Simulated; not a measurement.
## C started on a Sr site in rocksalt SrO, 64 atoms, charge +1

All numbers come from an electronic-structure code (PAW, plane waves, no spin–orbit coupling) at the single k point (¼, ¼, ¼) without its symmetry partners. The atoms were relaxed with PBEsol in a fixed cell; other functionals are single points on those atoms unless said otherwise. The valence top and gap of the host come from its small cell on a dense mesh, with the band extrema sought between the mesh points, lined up by the mean potential, PBEsol gap 3.20 eV, HSE06 gap 4.79 eV. The charge correction uses an assumed dielectric constant of 14.5.

Relaxed structure:

```yaml
crystal:
  lattice:
    - [10.24549, 0.00000, 0.00000]
    - [0.00000, 10.24549, 0.00000]
    - [0.00000, 0.00000, 10.24549]
  atoms:
    - { symbol: O, position: [0.25063, 0.99973, 0.99942] }
    - { symbol: O, position: [0.24735, 0.99970, 0.50100] }
    - { symbol: O, position: [0.25196, 0.49975, 0.99294] }
    - { symbol: O, position: [0.22304, 0.49971, 0.50041] }
    - { symbol: O, position: [0.75068, 0.99977, 0.00069] }
    - { symbol: O, position: [0.75070, 0.99977, 0.50215] }
    - { symbol: O, position: [0.74924, 0.49974, 0.00038] }
    - { symbol: O, position: [0.67784, 0.49963, 0.52131] }
    - { symbol: O, position: [0.00010, 0.25078, 0.00024] }
    - { symbol: O, position: [0.99274, 0.25231, 0.50185] }
    - { symbol: O, position: [0.00004, 0.74867, 0.00021] }
    - { symbol: O, position: [0.99270, 0.74726, 0.50183] }
    - { symbol: O, position: [0.50161, 0.25223, 0.99292] }
    - { symbol: O, position: [0.50232, 0.23539, 0.50248] }
    - { symbol: O, position: [0.50161, 0.74733, 0.99294] }
    - { symbol: O, position: [0.50223, 0.76436, 0.50239] }
    - { symbol: O, position: [0.99921, 0.99975, 0.25077] }
    - { symbol: O, position: [0.00056, 0.99974, 0.75090] }
    - { symbol: O, position: [0.99275, 0.49972, 0.25212] }
    - { symbol: O, position: [0.00014, 0.49974, 0.74954] }
    - { symbol: O, position: [0.50091, 0.99974, 0.24761] }
    - { symbol: O, position: [0.50199, 0.99976, 0.75071] }
    - { symbol: O, position: [0.50020, 0.49973, 0.22333] }
    - { symbol: O, position: [0.52127, 0.49959, 0.67784] }
    - { symbol: O, position: [0.25109, 0.25154, 0.25129] }
    - { symbol: O, position: [0.25407, 0.25307, 0.74917] }
    - { symbol: O, position: [0.25107, 0.74787, 0.25130] }
    - { symbol: O, position: [0.25403, 0.74643, 0.74917] }
    - { symbol: O, position: [0.74901, 0.25307, 0.25424] }
    - { symbol: O, position: [0.75013, 0.25462, 0.75032] }
    - { symbol: O, position: [0.74900, 0.74647, 0.25419] }
    - { symbol: O, position: [0.75009, 0.74489, 0.75028] }
    - { symbol: Sr, position: [0.00254, 0.99979, 0.00278] }
    - { symbol: Sr, position: [0.00357, 0.99975, 0.49911] }
    - { symbol: Sr, position: [0.00679, 0.49974, 0.00705] }
    - { symbol: Sr, position: [0.00145, 0.49980, 0.49708] }
    - { symbol: Sr, position: [0.49896, 0.99977, 0.00367] }
    - { symbol: Sr, position: [0.49533, 0.99981, 0.49557] }
    - { symbol: Sr, position: [0.49693, 0.49980, 0.00174] }
    - { symbol: Sr, position: [0.25223, 0.25033, 0.00078] }
    - { symbol: Sr, position: [0.25681, 0.25633, 0.50014] }
    - { symbol: Sr, position: [0.25223, 0.74918, 0.00077] }
    - { symbol: Sr, position: [0.25680, 0.74323, 0.50013] }
    - { symbol: Sr, position: [0.74984, 0.24713, 0.00256] }
    - { symbol: Sr, position: [0.74510, 0.23853, 0.50133] }
    - { symbol: Sr, position: [0.74984, 0.75241, 0.00257] }
    - { symbol: Sr, position: [0.74502, 0.76100, 0.50129] }
    - { symbol: Sr, position: [0.25106, 0.99979, 0.25115] }
    - { symbol: Sr, position: [0.24943, 0.99977, 0.74940] }
    - { symbol: Sr, position: [0.25803, 0.49971, 0.25829] }
    - { symbol: Sr, position: [0.24164, 0.49972, 0.74243] }
    - { symbol: Sr, position: [0.74912, 0.99976, 0.24965] }
    - { symbol: Sr, position: [0.75298, 0.99972, 0.75313] }
    - { symbol: Sr, position: [0.74223, 0.49975, 0.24193] }
    - { symbol: Sr, position: [0.76749, 0.49978, 0.76772] }
    - { symbol: Sr, position: [0.00061, 0.25024, 0.25251] }
    - { symbol: Sr, position: [0.00231, 0.24713, 0.74999] }
    - { symbol: Sr, position: [0.00062, 0.74927, 0.25250] }
    - { symbol: Sr, position: [0.00232, 0.75241, 0.75000] }
    - { symbol: Sr, position: [0.49994, 0.25633, 0.25695] }
    - { symbol: Sr, position: [0.50118, 0.23855, 0.74528] }
    - { symbol: Sr, position: [0.49991, 0.74323, 0.25695] }
    - { symbol: Sr, position: [0.50114, 0.76097, 0.74523] }
    - { symbol: C, position: [0.55969, 0.49935, 0.55970] }
```

Chemical potentials μ are those of reference phases of the elements at zero temperature by the same functional (the usual solids, diamond for C, grey Sn, and the molecules H2, N2, O2, F2, Cl2, Br2 and S8).

```tsv
functional	E(defect) − E(host) − Σ nμ + q·E_VBM (eV)	monopole (eV)	alignment (eV)	formation energy at E_F = VBM (eV)	moment (μB)	wall time, shared host
PBEsol	5.95	0.14	-0.20	5.89	1.0	17 s on NVIDIA GB200 (relaxation)
HSE06	5.00	0.14	-0.19	4.95	1.0	26 s on NVIDIA GB200
```

(1) How does the monopole term follow by hand for this cubic cell?

HSE06 one-electron levels near the gap (the ten most localised at most), from the host's valence top, not corrected for the charge's images:

```tsv
level (eV)	spin	filling	atoms sharing it	element of the atom with most weight
-0.30	up	1.00	12.6	O
-0.27	up	1.00	15.5	O
-0.22	up	1.00	15.8	O
-0.17	down	1.00	15.6	O
-0.10	up	1.00	13.9	O
-0.09	down	1.00	12.7	O
0.14	down	1.00	3.4	O
0.32	up	1.00	4.7	O
3.47	down	0.00	3.2	C
4.90	up	0.00	3.7	C
```

All elements are taken at their own reference at once; growth conditions shift these energies, within the limits that competing phases set.

One k point and a cell of this size can leave errors of several tenths of an eV in such numbers.

## Answers

(1) q²·α·e²/(4πε₀)/(2εL) with the Madelung constant α = 2.837 and e²/4πε₀ = 14.40 eV·Å: 1 × 2.837 × 14.40 / (2 × 14.5 × 10.245) = 0.14 eV.
